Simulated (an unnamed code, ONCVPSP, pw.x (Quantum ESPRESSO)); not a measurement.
# Zr: does the ONCV potential hold in the solid?

Zr, optimised norm-conserving Vanderbilt (ONCV), made with ONCVPSP 4.0.1.1 (patched build) (PBE, scalar-relativistic). Core [Ar] 3d10, reference 4s2 4p6 4d2 5s2. Waves: 4s+5s: rc 2.62 bohr, ncon 4, nbas 7, qcut 6.3 1/bohr, 2 projectors; 4p: rc 2.25 bohr, ncon 4, nbas 7, qcut 5.4 1/bohr, 2 projectors, debl 2.4 Ha; 4d: rc 1.95 bohr, ncon 4, nbas 7, qcut 4.2 1/bohr, 2 projectors, debl 1.3 Ha. Local part: polynomial inside 1.40 bohr (lpopt 2, dvloc0 6 Ha). Core correction: polynomial model core, fcfact 0.3.

Atomic tests: cutoffs needed: 35 Ha and 45 Ha (the cutoffs (Ha) at which the residual kinetic energy of the hardest occupied pseudo-wave falls to 1 and 0.1 mHa per electron); ghost test: no bound ghost flagged; no localised positive-energy state flagged; largest excitation error: -57 meV (all-electron minus pseudo) for 4s2 4p5 4d2 5s2, out of 4 test configurations.

Crystal test: bcc Zr in pw.x 7.5, no spin, 13³ k-points, Fermi–Dirac smearing 0.01 Ry, cutoffs 105/420 Ry. The reference is all-electron LAPW (unnamed code) with the same functional, mesh and smearing; V0 and B0 come from Birch–Murnaghan fits to the pressures at five volumes. Errors are pseudo minus all-electron; Δ is the rms difference of the E(V) curves that follow from these fits, minima aligned, over ±6 % about the mean V0. Mesh and smearing are coarse, so the numbers serve the comparison and aren't converged zero-temperature values; the lattice is a test structure that the element need not adopt.

```tsv
V (Å³/atom)	P all-electron (GPa)	P pseudo (GPa)
21.920	4.41	4.58
22.497	1.91	2.05
23.074	-0.34	-0.22
23.651	-2.37	-2.26
24.228	-4.19	-4.10
```

All-electron: a0 = 3.582 Å (V0 = 22.98 Å³/atom), B0 = 86.4 GPa.

Pseudopotential: mean pressure error (GPa): +0.12; a0 (Å): 3.584; a0 error (%): +0.05; B0 error (%): +0.4; Δ (meV/atom): 0.6.

**Question.** At the middle volume, how do free energy and pressure move when the wave cutoff is lowered (ecutrho kept at four times it)?

**Answer.**

```tsv
cutoff (Ry)	shift of F (meV/atom)	shift of P (GPa)
47	+79.2	+0.22
63	+71.8	-0.57
84	+12.3	-0.57
```

The run at the middle volume (84 k-points, 7 iterations) took about 65 s on one core of a shared host (Neoverse-N1, 64 threads, 124 GiB, load 58).
